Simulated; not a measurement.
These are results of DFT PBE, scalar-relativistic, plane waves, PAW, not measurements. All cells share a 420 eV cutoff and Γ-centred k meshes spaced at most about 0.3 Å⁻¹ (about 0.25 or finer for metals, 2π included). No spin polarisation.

All energies are static (0 K, no zero-point motion).

Question: Which of these relaxed structures of Ca3TeRu2 is the lowest in energy?
A.

```
Ca Te Ru
1.0
     6.22690    0.00000    0.00000
    -3.11345    5.39266    0.00000
     0.00000    0.00000    7.35937
Ca Te Ru
3 1 2
Direct
  0.50000 0.00000 0.50000
  0.00000 0.50000 0.50000
  0.50000 0.50000 0.50000
  0.00000 0.00000 0.00000
  0.00000 0.00000 0.34515
  0.00000 0.00000 0.65485
```

B.

```
Ca Te Ru
1.0
     4.43463    0.00000    0.00000
     0.00000    4.43463    0.00000
     0.00000    0.00000    7.39499
Ca Te Ru
3 1 2
Cartesian
  2.2173 2.2173 0.0000
  0.0000 2.2173 2.6918
  2.2173 0.0000 4.7032
  0.0000 0.0000 0.0000
  0.0000 2.2173 5.7737
  2.2173 0.0000 1.6213
```

Answer: B. The other, A, lies 0.67 eV/atom higher. Forms: B P-4m2; A P6/mmm. Counting Ca or Ru atoms around Te (for each partner element, those within 1.25 times its shortest distance or 1.15 times the sum of covalent radii, where it is the nearest in units of that sum or under 1.3): B has Te 12; A has Te 2. Both come from invented guesses.

Spin–orbit coupling, which can matter for Te, is left out. Cells relaxed within their symmetry can be saddle points. Some types were kept out of the candidates beforehand, so the set may lack a known form.
